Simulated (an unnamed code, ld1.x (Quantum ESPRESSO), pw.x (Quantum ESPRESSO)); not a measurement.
Li (Z = 3): does the ultrasoft potential hold in the solid?

lithium (Li), ultrasoft, made with ld1.x (Quantum ESPRESSO) 7.5 (LDA (PW92), scalar-relativistic). Core none, reference 1s2 2s1 2p0. Waves: 1s (bound): rcut 0.95, rcutus 1.15 bohr; 2s (bound): rcut 0.95, rcutus 1.15 bohr; 2p (bound, empty): rcut 3.65, rcutus 4.50 bohr; 2p channel at 0.65 Ry: rcut 3.65, rcutus 4.50 bohr. Local part: all-electron potential smoothed inside 3.80 bohr (lloc = -1). Core correction: none. Augmentation charge: PSQ, inside the norm-conserving radii.

Atomic tests: cutoffs needed: 50 Ry and 70 Ry (the cutoffs (Ry, on a coarse ladder) from which the occupation-weighted sum of valence levels, in a spherical-Bessel basis at the reference potential, stays within 10 and 1 mRy of its value at 400 Ry); ghost test: no extra level below or beside the all-electron valence levels (s, p, d, f tested) (spherical-Bessel basis up to 400 Ry, 20 bohr box); configuration tests: 6 of 6 tests not solved or not reliable.

Crystal test: fcc Li in pw.x 7.5, no spin, 13³ k-points, Fermi–Dirac smearing 0.01 Ry, cutoffs 85/680 Ry. The reference is all-electron LAPW (unnamed code) with the same functional, mesh and smearing; V0 and B0 come from Birch–Murnaghan fits to the pressures at five volumes. Errors are pseudo minus all-electron; Δ is the rms difference of the E(V) curves that follow from these fits, minima aligned, over ±6 % about the mean V0. Mesh and smearing are coarse, so the numbers serve the comparison and aren't converged zero-temperature values; the lattice is a test structure that the element need not adopt.

```tsv
V (Å³/atom)	P all-electron (GPa)	P pseudo (GPa)
18.111	0.78	5.73
18.587	0.35	4.65
19.064	-0.04	3.71
19.541	-0.39	2.89
20.017	-0.70	2.16
```

All-electron: a0 = 4.237 Å (V0 = 19.01 Å³/atom), B0 = 14.9 GPa.

Pseudopotential: mean pressure error (GPa): +3.83. The pressure does not cross zero within the volumes sampled, so no fit is given. The largest radius (4.50 bohr) exceeds half the bond length (2.83 bohr), so the spheres overlap, which is one possible source of error among others. This is a poor potential for the solid. Atomic configuration tests: 6 of 6 tests not solved or not reliable.

Question: At the middle volume, how do free energy and pressure move when the wave cutoff is lowered (ecutrho held at 680 Ry)?

Answer:

```
cutoff (Ry)  shift of F (meV/atom)  shift of P (GPa)
         38                 +358.0             -6.39
         51                  +80.0             -2.40
         68                   +6.1             -0.40
```

The run at the middle volume (84 k-points, 6 iterations) took about 15 s on one core of a shared host (Neoverse-V1, 32 threads, 247 GiB, load 23).
